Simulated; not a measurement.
## From the elastic tensor of Cs2PdCl4 to moduli and sound speeds

All numbers below come from DFT PBE, scalar-relativistic, plane waves, PAW. Plane waves to 420 eV; Γ-centred k mesh 6×6×6; fixed occupations. No spin polarisation.

Space group I4/mmm (No. 139), tetragonal, a = 7.671 Å, c = 9.450 Å. Cs has 8 Cl at 3.62 Å; Pd is surrounded by 4 Cl at 2.33 Å; Cl has 1 Pd at 2.33 Å, 2 Cl at 3.30 Å and 4 Cs at 3.62 Å.

The cell was found from a structure generator's guess, not taken from experiment. Spin–orbit coupling is left out, which matters for heavy elements.

Relaxed-ion constants (GPa, on the Cartesian axes of the calculation):
```
13.4  5.3  6.7  0.0  0.0  0.0
 5.3 13.4  6.7  0.0  0.0  0.0
 6.7  6.7 17.1  0.0  0.0  0.0
 0.0  0.0  0.0  4.8  0.0  0.0
 0.0  0.0  0.0  0.0  4.8  0.0
 0.0  0.0  0.0  0.0  0.0  4.4
```

Density 3.070 g/cm³; 7 atoms in 278.06 Å³.

With S = C⁻¹: B_V = (C11+C22+C33+2(C12+C13+C23))/9, G_V = (C11+C22+C33−C12−C13−C23+3(C44+C55+C66))/15, 1/B_R = S11+S22+S33+2(S12+S13+S23), 15/G_R = 4(S11+S22+S33−S12−S13−S23)+3(S44+S55+S66); Hill is their mean. Then v_l = √((B+4G/3)/ρ), v_t = √(G/ρ), v_m = [(2/v_t³+1/v_l³)/3]^(−1/3) and Θ = (ħ/k_B)·v_m·(6π²n/V)^(1/3) for n atoms in the volume V; E = 9BG/(3B+G), ν = (3B−2G)/(2(3B+G)) and A^U = 5G_V/G_R + B_V/B_R − 6.

```json
{"Bulk modulus, Voigt / Reuss / Hill": "9.0 / 8.8 / 8.9 GPa", "Shear modulus, Voigt / Reuss / Hill": "4.5 / 4.4 / 4.5 GPa", "Young's modulus": "11 GPa", "Poisson ratio": "0.286", "Pugh ratio B/G": "2.00 (over 1.75, the rule of thumb for ductile)", "Universal anisotropy index": "0.07", "Longitudinal and transverse sound speeds": "2200 and 1205 m/s", "Debye temperature from the mean sound speed": "117 K"}
```

Timing: the PBE elastic-constant run behind this (7 atoms in its input) took 12 min of wall time on one thread of Arm Neoverse V2, with a peak memory of 0.92 GiB. The command was `dft run input.yaml --threads 1 --pin off --max-ram 2560MiB --backend cpu --events-out ev --progress --plain --runs-dir out`. The host was shared with other jobs. The program was a development build.
